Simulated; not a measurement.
An input:

```yaml
crystal:
  lattice:
    - [3.7078674368, 0.0, 0.0]
    - [-1.8539337184, 3.2111073942, 0.0]
    - [0.0, 0.0, 5.9865572497]
  atoms:
    - { symbol: Dy, position: [0.3333333333, 0.6666666667, 0.25], spin: 4.676 }
    - { symbol: Dy, position: [0.6666666667, 0.3333333333, 0.75], spin: 4.676 }
hamiltonian:
  xc: revpbe
  pseudopotentials:
    kind: paw
    paw:
      Dy: "pseudopotentials/Dy.paw"
basis:
  ecutwfc: 420
  fft_grid_basis: typed
kpoints:
  mp_grid: { grid: [5, 5, 3], shift: [0, 0, 0] }
magnetization:
  spin_polarized: true
scf:
  occupations: { method: fermi_dirac, width: 0.1 }
```

Output

```
Warning: where this run starts from atoms, the 4f shell of Dy (site 0, from 0) starts with a moment of 4.54 μB, by Hund's first rule and in the place of the 4.68 μB that the deck gives it, the electrons of either spin spread evenly over its orbitals. The first iterations hold it so, then one of them chooses the order of the orbitals in the run's own bands; that SCF has its whole band count from the start. From atoms the spins of two such shells start parallel, and a state with them opposed can lie lower; the other sense is tried behind the close alone, where the run goes by scf.lower_state_search: standard or full and nothing bars that. To start from spheres of the given moment, with no order chosen, type scf.initial_density.shell_occupations: []
Warning: where this run starts from atoms, the 4f shell of Dy (site 1, from 0) starts with a moment of 4.54 μB, by Hund's first rule and in the place of the 4.68 μB that the deck gives it, the electrons of either spin spread evenly over its orbitals. The first iterations hold it so, then one of them chooses the order of the orbitals in the run's own bands; that SCF has its whole band count from the start. From atoms the spins of two such shells start parallel, and a state with them opposed can lie lower; the other sense is tried behind the close alone, where the run goes by scf.lower_state_search: standard or full and nothing bars that. To start from spheres of the given moment, with no order chosen, type scf.initial_density.shell_occupations: []
Engine: dft, x86_64-unknown-linux-gnu
Pseudopotentials: kind: paw
Pseudopotential: Dy, paw, valence charge 20, recommended cutoff 420 eV (normal) 
Functional definition: revPBE
  parameter kappa = 1.245
  parameter beta = 0.06672455060314922
  exchange = pbe_x(kappa = kappa, mu = beta*pi^2/3)
  correlation = pbe_c(beta = beta)
Crystal: 2 atoms, lattice volume = 71.278 Å³
Basis set: ecut = 420 eV, 1389 PW (Γ)
Bands: 30, of which v1, the nominal top of the filled ones, is band 20 counted from 1 (19 counted from 0)
Symmetry: 24 space group operations
Space group: P63/mmc (ITA 194), of the structure as read, at distance tolerance 4.1e-5 Å
Magnetic group: BNS 194.263 (UNI 1493), of the structure as read, at distance tolerance 4.1e-5 Å
k-points: 10 of 75
Non-local potential: Dy, projectors of the file, l = 0: 3, l = 1: 2, l = 2: 2, l = 3: 3
PAW form: soft (Blöchl's): semilocal exchange-correlation on the pseudo side does not see the compensation charge
PAW frozen core: Dy, regenerated for the run's functional, and the local potential with it (the file was generated under x = pbe(κ = 0.804, μ = 0.2195149727645171), c = pbe(β = 0.06672455060314922))
PAW one-centre angular grid: Dy, 590 points (default); XC on 64 Gauss nodes
Initial density: superposition of atomic densities (chi_scale 0.1, normalization cell)
Initial wavefunctions: pseudopotential atomic-orbital guess
Functional: x = revpbe(κ = 1.245, μ = 0.2195149727645171), c = pbe(β = 0.06672455060314922)
SCF iter   1: F=—  HF=-21227.124755 eV  |F-HF|=—  |Δ(HF+E_count)|=         —  Δρ=2.10e-2 (↑5.29e-3 ↓2.10e-2)  dr2=2.96e-1  dr2_m=7.68e-2  M=9.247 μB ∫|m|=9.262 μB  β_m=0.30  ethr=3.10e-3  ⟨swp⟩=4.5  Hψ=2080  notcnv=0
spin=Collinear: Kerker preconditioning applied to the charge; magnetization (m = ρ↑ − ρ↓) channel mixes plain (no charge-response kernel on spin).
SCF iter   2: F=—  HF=-21226.663381 eV  |F-HF|=—  |Δ(HF+E_count)|=   4.61e-1  Δρ=1.52e-2 (↑4.81e-3 ↓1.52e-2)  dr2=1.51e-1  dr2_m=4.93e-2  M=9.266 μB ∫|m|=9.283 μB  β_m=0.65  ethr=7.41e-4  ⟨swp⟩=2.4  Hψ=957  notcnv=0
SCF iter   3: F=—  HF=-21226.890876 eV  |F-HF|=—  |Δ(HF+E_count)|=   2.27e-1  Δρ=1.01e-2 (↑4.71e-3 ↓1.01e-2)  dr2=1.42e-1  dr2_m=5.06e-3  M=9.370 μB ∫|m|=9.403 μB  β_m=0.51  ethr=3.76e-4  ⟨swp⟩=2.5  Hψ=1043  notcnv=0
SCF iter   4: F=—  HF=-21226.179746 eV  |F-HF|=—  |Δ(HF+E_count)|=   7.11e-1  Δρ=1.91e-3 (↑1.24e-3 ↓1.91e-3)  dr2=8.52e-3  dr2_m=5.46e-4  M=9.393 μB ∫|m|=9.424 μB  β_m=0.76  ethr=3.56e-4  ⟨swp⟩=2.4  Hψ=1160  notcnv=0
...
SCF iter  28: F=—  HF=-21227.013430 eV  |F-HF|=—  |Δ(HF+E_count)|=   2.14e-6  Δρ=6.76e-6 (↑4.04e-6 ↓6.76e-6)  dr2=6.72e-9  dr2_m=1.31e-8  M=9.768 μB ∫|m|=9.775 μB  β_m=0.89  ethr=2.16e-11  ⟨swp⟩=3.6  Hψ=2717  notcnv=0
SCF iter  29: F=—  HF=-21227.013434 eV  |F-HF|=—  |Δ(HF+E_count)|=   3.66e-6  Δρ=7.25e-6 (↑5.88e-6 ↓7.25e-6)  dr2=1.39e-8  dr2_m=2.22e-8  M=9.768 μB ∫|m|=9.776 μB  β_m=1.00  ethr=1.68e-11  ⟨swp⟩=4.0  Hψ=3045  notcnv=0
SCF iter  30: F=—  HF=-21227.013435 eV  |F-HF|=—  |Δ(HF+E_count)|=   1.98e-6  Δρ=5.51e-6 (↑3.01e-6 ↓5.51e-6)  dr2=3.11e-8  dr2_m=4.00e-9  M=9.767 μB ∫|m|=9.775 μB  β_m=0.97  ethr=1.68e-11  ⟨swp⟩=4.1  Hψ=3092  notcnv=0
SCF iter  31: F=—  HF=-21227.013436 eV  |F-HF|=—  |Δ(HF+E_count)|=   1.35e-7  Δρ=3.05e-6 (↑3.05e-6 ↓2.45e-6)  dr2=1.13e-8  dr2_m=5.76e-10  M=9.767 μB ∫|m|=9.775 μB  β_m=0.89  ethr=1.68e-11  ⟨swp⟩=3.0  Hψ=2390  notcnv=0
SCF iter  32: F=—  HF=-21227.013436 eV  |F-HF|=—  |Δ(HF+E_count)|=   1.66e-9  Δρ=2.64e-6 (↑1.57e-6 ↓2.64e-6)  dr2=1.11e-8  dr2_m=3.92e-10  M=9.767 μB ∫|m|=9.775 μB  β_m=0.77  ethr=1.68e-11  ⟨swp⟩=2.3  Hψ=2046  notcnv=0
SCF iter  33: F=—  HF=-21227.013436 eV  |F-HF|=—  |Δ(HF+E_count)|=  1.06e-10  Δρ=1.33e-6 (↑8.79e-7 ↓1.33e-6)  dr2=2.90e-9  dr2_m=1.68e-10  M=9.767 μB ∫|m|=9.775 μB  β_m=0.89  ethr=1.68e-11  ⟨swp⟩=2.1  Hψ=1713  notcnv=0
SCF iter  34: F=-21227.013436 eV  HF=-21227.013436 eV  |F-HF|=4.42e-9  |Δ(HF+E_count)|=   1.86e-9  Δρ=2.28e-6 (↑3.22e-7 ↓2.28e-6)  dr2=3.60e-9  dr2_m=7.13e-10  M=9.767 μB ∫|m|=9.775 μB  ethr=7.25e-12  ⟨swp⟩=1.1  Hψ=3054  notcnv=0
SCF 2 converged in 34 iterations: F = -21227.013436 eV  dr2 = 3.60e-9
SCF converged after 34 iterations
Magnetization: 9.7670 μB (24.8835 up, 15.1165 down)
Absolute magnetization: 9.7745 μB (∫|ρ↑−ρ↓|, with the PAW one-centre terms)
Spin contamination: 0.0731 ħ² per cell (⟨S²⟩ above its minimum at these occupations)
Per-site moments (μB) at R_I (Å): [(4.757430952232312, 1.5180043287612908), (4.757430952232306, 1.5180043287612908)]
Free energy (F): -21227.013436 eV
Harris-Foulkes:  -21227.013436 eV  (|F-HF|=4.42e-9)
Internal energy: -21226.674665 eV  (E = F + TS)
E sigma→0 (E₀):  -21226.844050 eV
Entropy (-TS):   -0.338771 eV (-169.386 meV/atom)
Fermi energy:    10.873145 eV
--- Per-component energies (eV) ---
  E_band       = -65.640960
  E_kinetic    = 725.033814
  E_local      = -7252.361885  (includes V_loc(G=0)·N_el)
  E_nonlocal   = 1566.010347
  E_hartree    = 2997.636517
  E_xc         = -362.413282
  E_vxc        = -415.013765  (∫ρ·V_xc dr)
  E_paw        = -13845.444161  (= ΣΔE_a)
  E_vpaw       = -684.575992  (= ΣTr[D̂ρ^β])
  E_aug_tail   = -0.000005  (compensation charges beyond the density's cutoff)
  E_ewald      = -5054.933829
  E_core_change = -0.202179  (= ΣΔE_core)
  E_smearing   = -0.338771  (= −TS)
  E_closure    = 0.000000  (closes the sum)
  Σ components = -21227.013436   (vs F -21227.013436, Δ=0.00e0)
--- Band table (eV; the first three rows and the last of 36) ---
  k-point 0 ↑: bands = ["-36.2023", "-36.1676", "-12.3226", "-11.9122", "-11.9118", "-11.8441", "-11.8437", "-11.8359", "5.9334", "7.4476", "7.4593", "7.4837", "7.4875", "7.5276", "7.5331", "7.5356", "7.5416", "8.1592", "8.1633", "8.1722", "8.2272", "8.2388", "8.2428", "8.8358", "11.5321", "12.8468", "12.8543", "12.9185", "13.4177", "13.4250"]
  k-point 1 ↑: bands = ["-36.1936", "-36.1763", "-12.2059", "-11.9627", "-11.8952", "-11.8949", "-11.8612", "-11.8608", "6.5936", "7.4463", "7.4519", "7.4912", "7.5025", "7.5087", "7.5255", "7.5413", "7.5492", "8.0606", "8.1591", "8.1855", "8.1943", "8.2196", "8.2336", "8.2416", "11.5068", "12.3139", "12.7147", "12.7216", "13.0207", "13.0277"]
  k-point 2 ↑: bands = ["-36.1922", "-36.1633", "-12.2655", "-12.0344", "-11.9689", "-11.9501", "-11.8633", "-11.8609", "6.7452", "7.4584", "7.4630", "7.4729", "7.4808", "7.5072", "7.5121", "7.5195", "7.5399", "8.1619", "8.1766", "8.1988", "8.2246", "8.2385", "8.2535", "9.6060", "10.9895", "11.7251", "12.6346", "13.1964", "13.4441", "13.6831"]
  k-point 17 ↓: bands = ["-34.0676", "-34.0634", "-10.7740", "-10.7345", "-10.5868", "-10.5139", "-10.4361", "-10.3908", "10.0355", "10.3637", "10.5936", "10.6377", "10.6851", "10.7142", "10.7866", "10.8046", "11.3796", "11.4566", "11.7319", "11.7421", "11.7906", "11.8040", "11.8378", "11.8779", "11.9222", "11.9561", "12.4069", "12.4196", "13.9886", "15.2362"]
```

With an open f shell the SCF can settle in more than one state.

Timing: the run behind this (2 atoms in its input) took 13 s of wall time on 4 threads (processor not recorded). The program was a development build.
